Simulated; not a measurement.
# Band structure of RuS₂

```xyz
3
Lattice="3.4428 0.0000 0.0000 -1.7214 2.9815 0.0000 0.0000 0.0000 5.1134" Properties=species:S:1:pos:R:3 pbc="T T T"
Ru    0.0000    0.0000    0.0000
S     0.0000    1.9877    1.2968
S     1.7214    0.9938    3.8166
```

Atoms are numbered in the order listed.

The cell was built from the CdI2 type and relaxed in the same program, and has space group P-3m1; it needn't be a known or the stable phase.

The calculation used DFT, r2SCAN, all-electron LAPW, scalar-relativistic.

Numerical set-up: a Γ-centred 12×12×7 k mesh, Fermi–Dirac smearing of 0.05 eV, basis error target 1 meV/atom, no spin polarisation.

Points in fractions of the reciprocal vectors of this cell: Γ (0, 0, 0), M (0.5, 0, 0), K (0.333, 0.333, 0), A (0, 0, 0.5), L (0.5, 0, 0.5), H (0.333, 0.333, 0.5). The path joins them by straight lines in the order Γ–M–K–Γ–A–L–H–A–L; legs that retrace an earlier one aren't tabulated. Energies are in eV from the Fermi level.

Metal or insulator at this level of theory?

No gap opens: metallic or semimetallic.

Tabulate bands 23 to 30, counted from the lowest band of the run, along the path.


```json
{"k (1/Å)": "0.00", "point": "Γ", "band 23": "-1.72", "band 24": "-1.72", "band 25": "-0.42", "band 26": "-0.40", "band 27": "-0.40", "band 28": "0.41", "band 29": "3.14", "band 30": "3.14"}
{"k (1/Å)": "0.21", "point": "", "band 23": "-2.18", "band 24": "-2.00", "band 25": "-0.86", "band 26": "-0.19", "band 27": "-0.09", "band 28": "0.29", "band 29": "2.95", "band 30": "3.10"}
{"k (1/Å)": "0.42", "point": "", "band 23": "-3.34", "band 24": "-2.43", "band 25": "-1.27", "band 26": "-0.34", "band 27": "-0.03", "band 28": "0.19", "band 29": "3.02", "band 30": "3.17"}
{"k (1/Å)": "0.63", "point": "", "band 23": "-4.30", "band 24": "-2.64", "band 25": "-1.94", "band 26": "-0.83", "band 27": "-0.21", "band 28": "0.23", "band 29": "3.24", "band 30": "3.45"}
{"k (1/Å)": "0.84", "point": "", "band 23": "-3.96", "band 24": "-2.82", "band 25": "-2.57", "band 26": "-1.07", "band 27": "-0.54", "band 28": "0.06", "band 29": "3.23", "band 30": "3.76"}
{"k (1/Å)": "1.05", "point": "M", "band 23": "-3.76", "band 24": "-3.25", "band 25": "-2.46", "band 26": "-1.17", "band 27": "-0.71", "band 28": "-0.11", "band 29": "3.20", "band 30": "3.89"}
{"k (1/Å)": "1.18", "point": "", "band 23": "-3.64", "band 24": "-3.18", "band 25": "-2.81", "band 26": "-1.01", "band 27": "-0.66", "band 28": "-0.03", "band 29": "3.14", "band 30": "3.66"}
{"k (1/Å)": "1.30", "point": "", "band 23": "-3.55", "band 24": "-3.44", "band 25": "-2.91", "band 26": "-0.90", "band 27": "-0.52", "band 28": "0.20", "band 29": "2.97", "band 30": "3.16"}
{"k (1/Å)": "1.42", "point": "", "band 23": "-3.79", "band 24": "-3.55", "band 25": "-2.59", "band 26": "-0.97", "band 27": "-0.29", "band 28": "0.44", "band 29": "2.67", "band 30": "2.73"}
{"k (1/Å)": "1.54", "point": "", "band 23": "-3.68", "band 24": "-3.57", "band 25": "-2.38", "band 26": "-1.09", "band 27": "0.01", "band 28": "0.51", "band 29": "2.35", "band 30": "2.48"}
{"k (1/Å)": "1.66", "point": "K", "band 23": "-3.59", "band 24": "-3.59", "band 25": "-2.32", "band 26": "-1.16", "band 27": "0.33", "band 28": "0.33", "band 29": "2.31", "band 30": "2.31"}
{"k (1/Å)": "1.91", "point": "", "band 23": "-3.91", "band 24": "-3.64", "band 25": "-2.33", "band 26": "-0.84", "band 27": "-0.40", "band 28": "0.72", "band 29": "2.20", "band 30": "2.98"}
{"k (1/Å)": "2.15", "point": "", "band 23": "-4.18", "band 24": "-3.55", "band 25": "-1.89", "band 26": "-1.04", "band 27": "-0.15", "band 28": "0.79", "band 29": "2.28", "band 30": "3.64"}
{"k (1/Å)": "2.39", "point": "", "band 23": "-3.43", "band 24": "-2.97", "band 25": "-1.10", "band 26": "-0.98", "band 27": "0.08", "band 28": "0.57", "band 29": "2.65", "band 30": "3.38"}
{"k (1/Å)": "2.64", "point": "", "band 23": "-2.23", "band 24": "-2.18", "band 25": "-0.89", "band 26": "-0.24", "band 27": "-0.04", "band 28": "0.30", "band 29": "2.98", "band 30": "3.03"}
{"k (1/Å)": "2.88", "point": "Γ", "band 23": "-1.72", "band 24": "-1.72", "band 25": "-0.42", "band 26": "-0.40", "band 27": "-0.40", "band 28": "0.41", "band 29": "3.14", "band 30": "3.14"}
{"k (1/Å)": "3.00", "point": "", "band 23": "-1.72", "band 24": "-1.72", "band 25": "-0.63", "band 26": "-0.43", "band 27": "-0.43", "band 28": "0.46", "band 29": "3.21", "band 30": "3.21"}
{"k (1/Å)": "3.12", "point": "", "band 23": "-1.73", "band 24": "-1.73", "band 25": "-1.12", "band 26": "-0.53", "band 27": "-0.53", "band 28": "0.52", "band 29": "3.38", "band 30": "3.38"}
{"k (1/Å)": "3.25", "point": "", "band 23": "-1.76", "band 24": "-1.75", "band 25": "-1.75", "band 26": "-0.64", "band 27": "-0.64", "band 28": "0.56", "band 29": "3.61", "band 30": "3.61"}
{"k (1/Å)": "3.37", "point": "", "band 23": "-2.40", "band 24": "-1.75", "band 25": "-1.75", "band 26": "-0.72", "band 27": "-0.72", "band 28": "0.58", "band 29": "3.79", "band 30": "3.79"}
{"k (1/Å)": "3.49", "point": "A", "band 23": "-2.72", "band 24": "-1.76", "band 25": "-1.76", "band 26": "-0.76", "band 27": "-0.76", "band 28": "0.58", "band 29": "3.86", "band 30": "3.86"}
{"k (1/Å)": "3.70", "point": "", "band 23": "-2.36", "band 24": "-2.25", "band 25": "-2.10", "band 26": "-0.93", "band 27": "-0.39", "band 28": "0.95", "band 29": "3.24", "band 30": "3.61"}
{"k (1/Å)": "3.91", "point": "", "band 23": "-3.37", "band 24": "-2.50", "band 25": "-1.61", "band 26": "-1.03", "band 27": "0.06", "band 28": "1.08", "band 29": "2.44", "band 30": "3.13"}
{"k (1/Å)": "4.13", "point": "", "band 23": "-3.49", "band 24": "-2.52", "band 25": "-1.50", "band 26": "-1.10", "band 27": "0.07", "band 28": "0.55", "band 29": "2.72", "band 30": "2.83"}
{"k (1/Å)": "4.34", "point": "", "band 23": "-3.52", "band 24": "-2.16", "band 25": "-1.66", "band 26": "-1.16", "band 27": "-0.36", "band 28": "0.10", "band 29": "2.81", "band 30": "3.57"}
{"k (1/Å)": "4.55", "point": "L", "band 23": "-3.80", "band 24": "-1.84", "band 25": "-1.61", "band 26": "-1.06", "band 27": "-0.72", "band 28": "-0.22", "band 29": "2.83", "band 30": "4.09"}
{"k (1/Å)": "4.67", "point": "", "band 23": "-3.79", "band 24": "-2.22", "band 25": "-1.37", "band 26": "-1.32", "band 27": "-0.55", "band 28": "-0.21", "band 29": "2.80", "band 30": "4.10"}
{"k (1/Å)": "4.79", "point": "", "band 23": "-3.81", "band 24": "-2.76", "band 25": "-1.78", "band 26": "-1.19", "band 27": "-0.38", "band 28": "-0.19", "band 29": "2.81", "band 30": "4.09"}
{"k (1/Å)": "4.91", "point": "", "band 23": "-3.98", "band 24": "-3.15", "band 25": "-2.31", "band 26": "-1.11", "band 27": "-0.28", "band 28": "-0.18", "band 29": "2.95", "band 30": "3.99"}
{"k (1/Å)": "5.03", "point": "", "band 23": "-3.81", "band 24": "-3.22", "band 25": "-2.84", "band 26": "-1.10", "band 27": "-0.22", "band 28": "-0.17", "band 29": "3.23", "band 30": "3.80"}
{"k (1/Å)": "5.16", "point": "H", "band 23": "-3.57", "band 24": "-3.19", "band 25": "-3.19", "band 26": "-1.12", "band 27": "-0.19", "band 28": "-0.19", "band 29": "3.54", "band 30": "3.54"}
{"k (1/Å)": "5.40", "point": "", "band 23": "-3.95", "band 24": "-3.20", "band 25": "-2.48", "band 26": "-0.89", "band 27": "-0.38", "band 28": "-0.11", "band 29": "3.05", "band 30": "3.65"}
{"k (1/Å)": "5.64", "point": "", "band 23": "-3.75", "band 24": "-3.29", "band 25": "-1.59", "band 26": "-0.79", "band 27": "-0.03", "band 28": "0.04", "band 29": "2.82", "band 30": "2.86"}
{"k (1/Å)": "5.89", "point": "", "band 23": "-3.23", "band 24": "-3.11", "band 25": "-1.43", "band 26": "-0.95", "band 27": "0.11", "band 28": "1.01", "band 29": "2.29", "band 30": "2.91"}
{"k (1/Å)": "6.13", "point": "", "band 23": "-2.37", "band 24": "-2.32", "band 25": "-2.15", "band 26": "-0.93", "band 27": "-0.31", "band 28": "1.02", "band 29": "3.09", "band 30": "3.51"}
{"k (1/Å)": "6.37", "point": "A", "band 23": "-2.72", "band 24": "-1.76", "band 25": "-1.76", "band 26": "-0.76", "band 27": "-0.76", "band 28": "0.58", "band 29": "3.86", "band 30": "3.86"}
```

Run time: the run behind this (3 atoms in its input) needed 40 s (wall time) on one thread of Intel Xeon Platinum 8488C (Sapphire Rapids), with a peak memory of 0.76 GiB. Launch command: `dft run input.yaml --threads 1 --pin off --max-ram 4096MiB --backend cpu --events-out ev --progress --plain --runs-dir out`. The host was shared with other jobs. The program was a development build.
